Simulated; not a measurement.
Computed with an electronic-structure code, DFT PBE, scalar-relativistic, plane waves, PAW. Cutoff 420 eV, Γ-centred 14×14×4 mesh (10-atom cell), Gaussian smearing of 0.10 eV, collinear spin.

Formation energies are uncorrected and count from the elements' standard states at the same level.

Question: Suggest a trial structure for a tetragonal metal that holds Al and 2 more elements, with a formation energy near −0.62 eV/atom and about 12 Å³ per atom, in a cell of 10 atoms.

Answer: Al₅Co₂Ni₃, space group P4/mmm (No. 123). Around Al on a site of symmetry 4mm lie 8 Ni at 2.50–2.51 Å and 6 Al at 2.87–2.93 Å; Al on a second site of symmetry 4mm has 4 Co at 2.48 Å, 4 Ni at 2.49 Å and 6 Al at 2.85–2.93 Å; around Co lie 8 Al at 2.48 Å, 5 Co at 2.86–2.87 Å and 1 Ni at 2.87 Å; Ni on a site of symmetry 4mm is surrounded by 8 Al at 2.49–2.51 Å, 5 Ni at 2.87–2.94 Å and 1 Co at 2.87 Å; 2 more sites not described.

```yaml
crystal:
  lattice:
    - [2.86727, 0.00000, 0.00000]
    - [0.00000, 2.86727, 0.00000]
    - [0.00000, 0.00000, 14.48459]
  atoms:
    - { symbol: Al, position: [0.50000, 0.50000, 0.89894] }
    - { symbol: Al, position: [0.50000, 0.50000, 0.10106] }
    - { symbol: Al, position: [0.50000, 0.50000, 0.30308] }
    - { symbol: Al, position: [0.50000, 0.50000, 0.50000] }
    - { symbol: Al, position: [0.50000, 0.50000, 0.69692] }
    - { symbol: Co, position: [0.00000, 0.00000, 0.40134] }
    - { symbol: Co, position: [0.00000, 0.00000, 0.59866] }
    - { symbol: Ni, position: [0.00000, 0.00000, 0.79692] }
    - { symbol: Ni, position: [0.00000, 0.00000, 0.00000] }
    - { symbol: Ni, position: [0.00000, 0.00000, 0.20308] }
```

| Item | Value |
| --- | --- |
| Volume per atom | 11.91 Å³ |
| Density | 5.98 g/cm³ |
| Formation energy | −0.62 eV/atom |
| Gap on the 14×14×4 mesh of the 10-atom cell | 0 eV (a metal) |
| Net moment per atom | 0.00 μB |
| Moment by site | all under 0.1 μB |

The cell was found from a structure generator's guess, not taken from experiment. Other answers may fit too; this one was computed.

A later test with randomly moved atoms came back to the same energy, though modes that don't fit the test's cell weren't probed. Site moments count only spheres around the atoms; the net moment includes the space between them.

Wall times with 10 atoms in the input, where recorded: PBE single point (2 runs), 2.7 to 9 s each; PBE cell relaxation, 2 min. They ran on 4 threads of Intel Xeon Platinum 8488C (Sapphire Rapids). Launch command: `dft run input.yaml --threads 4 --pin off --max-ram 8192MiB --backend cpu --events-out ev --progress --plain --runs-dir out`. The times give a sense of scale, and aren't a controlled comparison. The hosts were shared with other jobs. The program was a development build.
